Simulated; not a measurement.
Relaxed sheet of Ta2C (a trial structure of the M2X type), cell area A = 8.145 Å²:

```xyz
3
Lattice="3.0668 0.0000 0.0000 -1.5334 2.6559 0.0000 0.0000 0.0000 30.0000" Properties=species:S:1:pos:R:3 pbc="T T F"
Ta    0.0000    1.7706   16.2179
Ta    1.5334    0.8853   13.7821
C     0.0000    0.0000   15.0000
```

Computed with an electronic-structure code, DFT PBE+D3(BJ), scalar-relativistic, plane waves, PAW. Settings: cutoff 420 eV, Γ-centred mesh 15×15×1 on the computed 3-atom cell, Gaussian smearing of 0.10 eV; no spin polarisation. The sheet is isolated along c (Coulomb cut-off).

Under biaxial strain, atoms relaxed, stress positive in compression; ΔE is the free energy at this smearing, of which the stress is the derivative:

```
strain (%)  σxx (N/m)  σyy (N/m)  ΔE (meV/cell) thickness (Å)
        -2      6.921      6.921          67.57          2.477
        +2     -5.609     -5.609          60.27          2.394
```

Question: Which in-plane elastic constants follow from the stresses?

Answer: With εxx = εyy = ε the tension along x is (C11 + C12)ε. The central difference gives C11 + C12 = (6.921 − (-5.609))/0.04 = 313.2 N/m and C22 + C12 = 313.2 N/m. The layer modulus for a change of area, (C11 + C22 + 2C12)/4, is 156.6 N/m.

Question: Do the energies agree?

Answer: The second difference [ΔE(−ε) + ΔE(+ε)]/(A·ε²) = (67.57 + 60.27) meV/(8.145 Å² × 0.0004) × 16.02 N/m per eV/Å² = 628.6 N/m should equal C11 + C22 + 2C12 = 626.5 N/m; they differ by 0.3 %, so the two routes agree. The stress in compression and in tension differ in size because of the third-order constants.

Question: The unstrained thickness between the outer atoms is 2.436 Å. How does it respond?

Answer: d ln t/dε = (2.394 − 2.477)/(2.436 × 0.04) = -0.85: the sheet thins as it is stretched, as its bonds turn towards the plane.

The Ta2C sheet resists a change of area strongly, with a layer modulus of 156.6 N/m. This stiffness probably comes mainly from covalent Ta 5d–C 2p bonds, with metal–metal bonding within and between the two Ta layers adding to it. The larger stress and energy cost in compression reflect the usual anharmonicity: repulsion steepens as atoms approach, while bonding weakens more gradually as they separate.

The thickness response of -0.85 shows that bond rotation is only part of the mechanism. With Ta–C bonds of fixed length, this geometry would thin considerably faster, so the bonds must also lengthen under tension. The carbon layer thus acts as an elastic link between the metal planes, not as a rigid hinge.

Equal stresses along x and y are what the threefold symmetry of the sheet requires under equal biaxial strain. Because this loading fixes only the sum of C11 and C12, the in-plane Young's modulus, Poisson ratio and resistance to shear remain undetermined.

Wall-clock times with 3 atoms in the input, where recorded: PBE+D3(BJ) relaxation (5 runs), 35 to 48 s each on one thread (processor not recorded); PBE+D3(BJ) cell relaxation, 3.2 min on one thread of Intel Xeon at 2.5 GHz (Skylake/Cascade Lake). Launch command of the longest: `dft run input.yaml --threads 1 --pin off --max-ram 2560MiB --backend cpu --events-out ev --progress --plain --runs-dir out`. Each time covers all that its run computed. Some hosts were shared with other jobs. The program was a development build.
